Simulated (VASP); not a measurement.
A run of VASP 6.6.1 is set up as follows.

Contents of INCAR:

```
ALGO = Normal
AMIX = 0.2
AMIX_MAG = 0.8
BMIX = 1E-4
BMIX_MAG = 1E-4
EDIFF = 1E-6
ENCUT = 450
GGA = RP
ISIF = 2
ISMEAR = 0
ISPIN = 2
ISYM = 0
LASPH = T
LCHARG = F
LMAXMIX = 4
LORBIT = 11
LREAL = F
LWAVE = F
MAGMOM = 6
NBANDS = 17
NELM = 200
PREC = Accurate
SIGMA = 0.005
```

File KPOINTS:

```
k-points
0
Gamma
  1 1 1
```

Contents of POSCAR:

```
Mo
1.0
   14.0000000000      0.0000000000      0.0000000000
    0.0000000000     14.5000000000      0.0000000000
    0.0000000000      0.0000000000     15.0000000000
Mo
1
Direct
    0.5000000000      0.5000000000      0.5000000000
```

Potentials or basis: VASP PAW PBE potentials, release 64 (Mo_sv).

Run with:

```console
$ cat potpaw_PBE.64/Mo_sv/POTCAR > POTCAR
$ mpirun -np 2 vasp_gam > vasp.out
```

(1) Estimate the gap between the frontier levels.

(2) Estimate the site moments.

Answers

(1) 2.72 eV.

(2) Mo +4.32 μB.

The RPBE single point behind this needed 85 s of wall time on 2 MPI ranks of Intel Xeon 6975P-C (Granite Rapids). The host was shared, so the time is rough.
